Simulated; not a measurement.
**TeI: from a trial structure to a relaxed crystal**

Computed with DFT PBE, scalar-relativistic, plane waves, PAW. Cutoff 420 eV, Γ-centred k mesh, Gaussian smearing, no spin polarisation in the final step.

The start puts TeI on the sites of a reported LiPd cell (P-6m2, No. 187), with Te in place of Li, I in place of Pd, at a guessed volume.

```
CELL_PARAMETERS angstrom
4.02069 0.00000 0.00000
-2.01035 3.48202 0.00000
0.00000 0.00000 6.02886
ATOMIC_POSITIONS crystal
Te 0.66667 0.33333 0.00000
I 0.00000 0.00000 0.50000
```

Cell and atoms relax at zero pressure; the relaxation can't lower the symmetry of the start. After a coarse first stage the cell is made exact in the group found at 0.06 Å.

Energies over the elements count from the elements' standard structures at the same level, with no empirical corrections.

Task: Which crystal results?

Result: It keeps P-6m2 (No. 187). The result has the tungsten carbide structure. Conventional cell: a = 3.914 Å, c = 4.949 Å. Te has 6 I at 3.35 Å and 6 Te at 3.91 Å; I is coordinated by 6 Te at 3.35 Å and 6 I at 3.91 Å.

```
Te I
1.0
     3.91424    0.00000    0.00000
    -1.95712    3.38984    0.00000
     0.00000    0.00000    4.94937
Te I
1 1
Direct
  0.66667 0.33333 0.00000
  0.00000 0.00000 0.50000
```

Task: What are its volume, energy, density and gap?

Result: The volume per atom is 32.84 Å³. The density is 6.44 g/cm³ and the energy over the elements is 0.40 eV/atom. The gap on the 18×18×12 mesh is 0 eV (a metal).

The final run used a 18×18×12 mesh on its 2-atom cell and 0.10 eV smearing. For metals, differences of a few meV/atom aren't resolved. Spin–orbit coupling is left out. Symmetry constrained the relaxation, so the result can be a saddle point. The steps took about 3 core-minutes in all.

Hardware for the timed run behind this: one thread of Intel Xeon Platinum 8488C (Sapphire Rapids). The host was shared, and the program was a development build.
